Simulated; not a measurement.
## Property card of a C₃N₄ sheet

The structure comes from a generated guess, relaxed at this level; another structure or a mixture of phases may lie lower.

Level of theory: DFT PBE, scalar-relativistic, plane waves, PAW. Cutoff 420 eV; k points 6×6×1 on the computed 7-atom cell (Γ-centred); Gaussian smearing, width 0.02 eV; no spin polarisation.

This is a two-dimensional sheet: the third axis spans vacuum and isn't periodic.

```
C N
1.0
     4.78209    0.00000    0.00000
    -2.39105    4.14142    0.00000
     0.00000    0.00000   23.80000
C N
3 4
Direct
  0.15673 0.31347 0.29412
  0.68653 0.84327 0.29412
  0.15673 0.84327 0.29412
  0.32633 0.16317 0.29412
  0.33333 0.66667 0.29412
  0.83683 0.16317 0.29412
  0.83683 0.67367 0.29412
```

Formation energies are uncorrected and refer to the elements' standard structures at the same level (N₂ as a molecule).

| Item | Value |
| --- | --- |
| Layer group | p-6m2 (No. 78) |
| In-plane cell | a = 4.782 Å, b = 4.782 Å, γ = 120.0° |
| Area per atom | 2.83 Å² |
| Thickness between the outermost nuclei | 0.00 Å |
| Formation energy | +0.377 eV/atom |
| Band gap over mesh and path | 1.64 eV |
| Löwdin character of the top 1 eV of the valence band | N 2p 82 %, N 2s 13 % |
| Löwdin character of the lowest 1 eV of the conduction band | C 2p 53 %, N 2p 44 % |

Levels along Γ–M–K–Γ, in eV from a zero inside the gap, sorted by energy at each point. Points in fractions of the primitive reciprocal vectors: Γ (0.000 0.000 0.000), M (0.500 0.000 0.000), K (0.333 0.333 0.000).
```csv
point,"k (1/Å, with 2π)",band 13,band 14,band 15,band 16,band 17,band 18,band 19
Γ,0.000,-4.46,-3.47,-0.82,-0.82,0.82,0.82,2.77
-,0.108,-4.47,-3.38,-0.93,-0.84,0.86,0.92,2.81
-,0.217,-4.50,-3.24,-1.23,-0.90,0.96,1.19,2.94
-,0.325,-4.55,-3.13,-1.69,-0.99,1.11,1.59,3.17
-,0.433,-4.60,-3.06,-2.27,-1.09,1.28,2.06,3.47
-,0.542,-4.65,-3.03,-2.92,-1.18,1.43,2.51,3.85
-,0.650,-4.68,-3.53,-3.02,-1.24,1.54,2.85,4.29
M,0.759,-4.69,-3.86,-3.01,-1.26,1.58,2.98,4.61
-,0.821,-4.72,-3.86,-2.98,-1.29,1.55,3.02,4.63
-,0.884,-4.80,-3.85,-2.89,-1.38,1.48,3.13,4.69
-,0.946,-4.91,-3.84,-2.78,-1.50,1.39,3.28,4.78
-,1.009,-4.82,-3.86,-2.67,-1.64,1.31,3.44,4.89
-,1.071,-4.66,-3.92,-2.59,-1.77,1.25,3.59,5.03
-,1.134,-4.47,-4.05,-2.53,-1.86,1.21,3.69,5.19
K,1.196,-4.27,-4.23,-2.51,-1.89,1.20,3.73,5.32
-,1.322,-4.82,-3.74,-2.57,-1.79,1.22,3.56,4.81
-,1.447,-4.97,-3.14,-2.71,-1.58,1.24,3.11,4.21
-,1.572,-4.80,-2.88,-2.51,-1.33,1.21,2.50,3.70
-,1.697,-4.64,-3.03,-1.88,-1.11,1.11,1.87,3.30
-,1.822,-4.53,-3.19,-1.34,-0.94,0.98,1.32,3.00
-,1.947,-4.47,-3.36,-0.96,-0.85,0.87,0.95,2.83
Γ,2.072,-4.46,-3.47,-0.82,-0.82,0.82,0.82,2.77
```

The last run used a 6×6×1 mesh for its 7-atom cell and Gaussian smearing of 0.02 eV. Kohn–Sham gaps at this level usually fall short of measured ones. The reference form of C is held partly by dispersion forces, which this level lacks.

One of the runs behind this, the PBE single point (7 atoms in its input), took 4 min of wall time on one thread of Arm Neoverse V2, with a peak memory of 0.67 GiB. Launch command: `dft run input.yaml --threads 1 --pin off --max-ram 2048MiB --backend cpu --events-out ev --progress --plain --runs-dir out`. The host was shared, and the program was a development build.
